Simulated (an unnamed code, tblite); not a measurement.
MgHgO₂: GFN1-xTB, run from Python

These are simulated results from tblite 0.8.0, not measurements. The cell was built from a prototype and was relaxed with r2SCAN in plane waves (unnamed code). It may be hypothetical. All runs are without spin polarisation.

Space group R3m (No. 160), trigonal; a = 3.364 Å, c = 17.572 Å in the conventional setting, 14.35 Å³ an atom. Mg has 4 O at 1.93–2.02 Å; Hg has 4 O at 2.21–2.26 Å; O has 3 Mg at 2.02 Å and 1 Hg at 2.21 Å; O has 1 Mg at 1.93 Å and 3 Hg at 2.26 Å.

tblite solves periodic systems at the zone centre alone, so the script builds a cluster of 3×3×1 conventional cells (108 atoms), which folds in a coarse mesh of k points.

Input script:

```python
import json
from ase import Atoms
from ase.build import make_supercell
from ase.units import Bohr, GPa, Hartree
from tblite.interface import Calculator

atoms = Atoms(['Mg', 'Hg', 'O', 'O'],
              cell=[[1.681916, 0.971054, 5.857229], [-1.681916, 0.971054, 5.857229], [-0.0, -1.942109, 5.857229]],
              scaled_positions=[[1.000868, 0.000868, 0.000868], [0.491911, 0.491911, 0.491911], [0.366261, 0.366261, 0.366261], [0.89096, 0.89096, 0.89096]],
              pbc=True)
cluster = make_supercell(atoms, [[0, 3, -3], [3, -3, 0], [-1, -1, -1]])
calc = Calculator('GFN1-xTB', cluster.numbers, cluster.positions / Bohr, lattice=cluster.cell[:] / Bohr, periodic=cluster.pbc)
calc.set('temperature', 0.02 / Hartree)
calc.set('max-iter', 150)
res = calc.singlepoint()
levels = res.get('orbital-energies') * Hartree
nv = round(res.get('orbital-occupations').sum() / 2)
cells = len(cluster) // len(atoms)
out = {'energy_per_cell': res.get('energy') * Hartree / cells, 'homo': levels[nv - 1], 'lumo': levels[nv],
       'stress': (-res.get('virial') * Hartree / cluster.get_volume() / GPa).tolist(), 'charges': res.get('charges')[:len(atoms)].tolist(), 'electrons': 2 * nv / cells}
json.dump(out, open('results.json', 'w'))
for key, value in out.items():
    print(key, value)
```

Command: `python run.py`.

The log:

```
------------------------------------------------------------
  cycle        total energy    energy error   density error
------------------------------------------------------------
      1     -283.2225753373  -2.8278369E+02   1.2565600E+00
      2     -298.5124692617  -1.5289894E+01   4.8145764E-01
      3     -298.4894411904   2.3028071E-02   1.8974277E-01
      4     -298.3199500051   1.6949119E-01   1.4466048E-01
      5     -298.7366932488  -4.1674324E-01   2.8947913E-02
      6     -298.7417174844  -5.0242356E-03   1.2126647E-02
      7     -298.7442763795  -2.5588950E-03   3.7966699E-03
      8     -298.7446528547  -3.7647523E-04   2.5384184E-03
      9     -298.7449087064  -2.5585166E-04   1.7247282E-03
     10     -298.7449833523  -7.4645973E-05   2.7308056E-04
     11     -298.7449852050  -1.8526532E-06   1.6280891E-04
     12     -298.7449861496  -9.4462376E-07   5.7810080E-05
     13     -298.7449863349  -1.8526475E-07   1.2858262E-05
------------------------------------------------------------

energy_per_cell -301.0838942963958
homo -12.482972054943914
lumo -12.229785409331997
stress [[-2.9098312318692967, 0.00010116057322157465, -1.7768170825796568e-06], [0.00010116057322121541, -2.909693605879887, 2.5046018512286563e-06], [-1.7768170827109694e-06, 2.504601851135936e-06, -7.554081053073004]]
charges [0.7894083533330281, 0.6101653142191397, -0.7281450328302721, -0.6714118751465787]
electrons 16.0
```

The cycle table is in hartree for the whole cluster, and the lines after it are in eV (the energy for one cell). The printed stress is in GPa and positive in compression, and the pressure is its mean diagonal.

GFN1-xTB gives a gap of 0.25 eV. On the same cell, plane-wave PBE (unnamed code, 8×8×8 k points and the special points) gives no gap at the points read and r2SCAN a gap of 0.08 eV; on shared hosts these took about 11 and 28 core-seconds on the 4-atom cell. Spin-orbit coupling, left out in all these runs, can cut or reorder the gap by tenths of an eV, up to about 1 eV with Pb or Bi. xTB was fitted to molecules, so gaps, charges and pressures of solids can be far off, and the gap also depends on the size of the cluster.

The same script was run on cells scaled at fixed shape and fractional coordinates:

```json
{"volume (Å³/atom)": "12.63", "energy (meV/atom)": "-10.1", "pressure (GPa, positive in compression)": "3.40", "gap (eV)": "0.39"}
{"volume (Å³/atom)": "13.49", "energy (meV/atom)": "-15.5", "pressure (GPa, positive in compression)": "-1.14", "gap (eV)": "0.31"}
{"volume (Å³/atom)": "14.35", "energy (meV/atom)": "0.0", "pressure (GPa, positive in compression)": "-4.46", "gap (eV)": "0.25"}
{"volume (Å³/atom)": "15.21", "energy (meV/atom)": "30.9", "pressure (GPa, positive in compression)": "-6.93", "gap (eV)": "0.20"}
{"volume (Å³/atom)": "16.07", "energy (meV/atom)": "73.4", "pressure (GPa, positive in compression)": "-8.78", "gap (eV)": "0.16"}
```

A Birch-Murnaghan fit puts the minimum at 13.25 Å³/atom, 7.7 % below the given cell, with a bulk modulus of 64.5 GPa at fixed shape.

xTB was fitted mostly to molecules, and a small cluster samples few k points, so gaps, pressures and kinks along a curve can be far from a solid's.

Spin-orbit coupling is left out; in compounds of Pb, Bi, Tl or Hg it can lower a gap by up to about 1 eV, split its edges or invert the bands.
